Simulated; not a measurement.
Computed with DFT PBE, scalar-relativistic, plane waves, PAW. Cutoff 420 eV, Γ-centred meshes of about 0.25 Å⁻¹ or finer for metals and 0.3 Å⁻¹ for insulators (2π included), Gaussian smearing. No spin polarisation.

All energies are static (0 K, no zero-point motion).

Compare these two cells of CsSi4Sb2, each relaxed at this level.

A.

```
Cs Si Sb
1.0
    -2.53221    5.42233    3.71759
     2.53221   -5.42233    3.71759
     2.53221    5.42233   -3.71759
Cs Si Sb
1 4 2
Direct
  0.78562 0.78562 0.00000
  0.27454 0.94166 0.33288
  0.30885 0.07658 0.76773
  0.30885 0.54112 0.23227
  0.60878 0.94166 0.66712
  0.91626 0.59069 0.32558
  0.26511 0.59069 0.67442
```

B.

```
Cs Si Sb
1.0
    -2.79892    2.79892    5.97741
     2.79892   -2.79892    5.97741
     2.79892    2.79892   -5.97741
Cs Si Sb
1 4 2
Direct
  0.00000 0.00000 0.00000
  0.07291 0.34681 0.84236
  0.76945 0.92709 0.27389
  0.65319 0.49556 0.72611
  0.50444 0.23055 0.15764
  0.25000 0.75000 0.50000
  0.50000 0.50000 0.00000
```

Question: Which form is favoured at zero pressure, and by what margin per atom?

Answer: They are level within the accuracy (2 meV/atom apart, with A the lower in these runs). A has space group Imm2 (No. 44), 29.2 Å³/atom and no gap on its mesh; B has space group I-4 (No. 82), 26.8 Å³/atom and no gap. Counting Cs or Si atoms around Sb (for each partner element, those within 1.25 times its shortest distance or 1.15 times the sum of covalent radii, where it is the nearest in units of that sum or under 1.3; a plus sign parts groups by distance over the sum of covalent radii; a slash parts the counts of unlike sites), A has Sb 6+2 and B has Sb 8/8+4. A holds Si–Si chains (shortest 2.35 Å); B holds Si–Si nets (shortest 2.48 Å). Even the lower one lies +0.23 eV/atom against the reference forms of the elements (uncorrected), so neither is stable at this level. In A, around Cs lie 4 Si at 3.73–3.79 Å, 6 Sb at 3.82–3.89 Å and 6 Si at 4.03–4.06 Å; around Si on its first site lie 2 Si at 2.47 Å, 1 Sb at 2.61 Å, 2 Sb at 3.25 Å, 1 Si at 3.62 Å, 1 Cs at 3.79 Å and 2 Cs at 4.03 Å; around Sb lie 1 Si at 2.61 Å, 2 Si at 2.84 Å, 2 Si at 3.25 Å, 1 Sb at 3.78 Å and 3 Cs at 3.82–3.89 Å; 1 more site not described. In B, Cs is surrounded by 8 Si at 3.67–3.88 Å and 8 Sb at 3.96–4.09 Å; Si is surrounded by 3 Si at 2.48–2.50 Å, 2 Sb at 2.79–2.82 Å, 1 Si at 3.25 Å, 1 Sb at 3.38 Å and 2 Cs at 3.67–3.88 Å; around Sb on its first site lie 4 Si at 2.79 Å, 4 Si at 3.38 Å, 4 Cs at 4.09 Å and 4 Sb at 4.09 Å; 1 more site not described. Both come from trial cells of a structure search, whose lowest cell (Fmmm, 28.5 Å³/atom) lies 82 meV/atom below the lower of the two.

The k mesh leaves some 4 meV/atom of noise in the energy of each metallic cell. These runs have no spin–orbit coupling, which can matter for Sb. Cells relaxed within their symmetry can be saddle points. Some structure types and database cells were kept out of the candidates from the start, so a known form may be missing.

Time and hardware: 3 of the runs behind this (PBE cell relaxation; inputs of 7 atoms) took 3.1 to 7.7 min of wall time each, on one thread of Arm Neoverse V2. Launch command: `dft run input.yaml --threads 1 --pin off --max-ram 2560MiB --backend cpu --events-out ev --progress --plain --runs-dir out`. The hosts were shared with other jobs. The program was a development build.
